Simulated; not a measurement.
Ag2BrCl, ordered on the rocksalt lattice (R-3m) with 4 atoms a cell, relaxed with r2SCAN. Space group R-3m (No. 166), trigonal; a = 4.015 Å, c = 19.552 Å in the conventional setting, 22.75 Å³ an atom. Cl is surrounded by 6 Ag at 2.79 Å; Br is surrounded by 6 Ag at 2.87 Å; Ag is surrounded by 3 Cl at 2.79 Å and 3 Br at 2.87 Å.

The axes x, y and z are those of this cell:
```yaml
crystal:
  lattice:
    - [2.00768, 1.15914, 6.51735]
    - [-2.00768, 1.15914, 6.51735]
    - [0.00000, -2.31827, 6.51735]
  atoms:
    - { symbol: Cl, position: [0.00000, 0.00000, 0.00000] }
    - { symbol: Br, position: [0.50000, 0.50000, 0.50000] }
    - { symbol: Ag, position: [0.25361, 0.25361, 0.25361] }
    - { symbol: Ag, position: [0.74639, 0.74639, 0.74639] }
```

Unstrained: With PBE the gap is 0.740 eV and direct, at Γ. r2SCAN gives a direct gap of 1.324 eV at Γ. Meshes: PBE 8×8×8, r2SCAN 8×8×8. Strains are changes of length per length. After each strain the atoms were relaxed again with r2SCAN within the symmetry that the strain leaves, so tilts or polar shifts that break it weren't tested; points keep the names that they have in the unstrained zone. These are computed values for a spin-unpolarised cell that may be hypothetical; none is a measurement.

Q: Estimate what epitaxial +1.29 % in the xy plane, free normal strain -2.12 % does to the gap.

A: PBE: the gap goes from 0.740 to 0.724 eV (-0.016 eV). r2SCAN: the gap goes from 1.324 to 1.307 eV (-0.017 eV). The r2SCAN energy rises by 0.7 meV an atom.

Spin-orbit coupling is left out.

Wall time of the runs with 4 atoms in the input: PBE single point, 9.5 s on 4 threads; PBE band structure, 25 s on 2 threads; r2SCAN single point (2 runs), 18 to 43 s each on 2 to 4 threads; r2SCAN relaxation, 83 s on 2 threads; PBE relaxation, 1.9 min on 2 threads. The processor wasn't recorded. The times give a sense of scale, and aren't a controlled comparison. The program was a development build.
